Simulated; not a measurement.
**Computed properties of SnS2 (3R-MoS2 type)**

All numbers come from an electronic-structure code. Simulation only: non-magnetic, and no claim that this is the phase found in nature.

Structure: SnS2 (3R-MoS2 type), at its r2SCAN+rVV10 minimum. Space group R3m (No. 160), trigonal; conventional cell a = 3.579 Å, c = 18.243 Å, 22.49 Å³ an atom. Sn has 6 S at 2.61 Å; S has 3 Sn at 2.61 Å.

```yaml
crystal:
  lattice:
    - [1.78954, 1.03319, 6.08114]
    - [-1.78954, 1.03319, 6.08114]
    - [0.00000, -2.06638, 6.08114]
  atoms:
    - { symbol: Sn, position: [0.00000, 0.00000, 0.00000] }
    - { symbol: S, position: [0.42113, 0.42113, 0.42113] }
    - { symbol: S, position: [0.24553, 0.24553, 0.24553] }
```

Relaxed lattice by functional, symmetry kept:

| functional | k mesh | a (Å) | c (Å) | volume (Å³/atom) |
| --- | --- | --- | --- | --- |
| PBE-D3(BJ) | 8×8×8 | 3.594 | 17.505 | 21.76 |
| r2SCAN+rVV10 | 8×8×8 | 3.579 | 18.243 | 22.49 |
| PBE-D4 | 8×8×8 | 3.594 | 17.505 | 21.76 |

Band edges at fixed r2SCAN+rVV10 geometry:
```csv
level,k mesh,gap (eV),kind,edges,least direct gap (eV),rough cost
LDA,8×8×8,0.35,indirect,Γ–S₀ (0.53) → Γ,0.67,8 core-seconds
PBE+SOC,8×8×8,0.52,indirect,"Γ–S₀ (0.53) → (0.206, 0.206, -0.326)",0.84,40 core-seconds
r2SCAN,8×8×8,0.77,indirect,"Γ–S₀ (0.53) → (0.206, 0.206, -0.326)",1.24,19 core-seconds
HSE06,6×6×6,1.28,indirect,"Γ–S₀ (0.53) → (0.206, 0.206, -0.326)",1.63,6 core-minutes
HSE06+SOC,4×4×4,1.27,indirect,"Γ–S₀ (0.53) → (0.206, 0.206, -0.326)",1.61,8 core-minutes
DDH-PBE0,6×6×6,1.03,indirect,"Γ–S₀ (0.53) → (0.206, 0.206, -0.326)",1.37,7 core-minutes
PBE0,6×6×6,1.96,indirect,"Γ–S₀ (0.53) → (0.206, 0.206, -0.326)",2.29,6 core-minutes
Hartree-Fock,6×6×6,6.95,indirect,"T → (0.206, 0.206, -0.326)",7.40,7 core-minutes
```
PBE+SOC, HSE06+SOC: smearing of 0.02 eV; the others have fixed occupations.
Wave cutoffs: 420 eV, 500 eV (r2SCAN).
Points off the special ones are mesh points or PBE's searched band edges, reused at the other levels. PBE's own run along the path (0.55 eV) came before the search for the edges and missed one, so it isn't listed.
Costs come from shared machines and give only the order. The runs had 2 threads of Arm Neoverse V2 (shared host).

The HSE06 gap is indirect, 1.28 eV (Γ–S₀ (0.53 of the way from Γ) to k = (0.206, 0.206, -0.326)), below the direct gap of 1.63 eV at Γ.

Among these functionals the gap stays indirect.

PBE (ground state on 8×8×8): The electronic dielectric tensor ε∞ is 9.77 along x and y, 12.99 along z. Born charges, averaged over directions: Sn +3.60, S -1.83 to -1.77 e.

Only the levels marked +SOC include spin-orbit coupling.

Coordinates of k points refer to the reciprocal vectors of the primitive cell of the runs.

The meshes of the hybrids are coarse, so their gaps aren't converged to the digits shown.
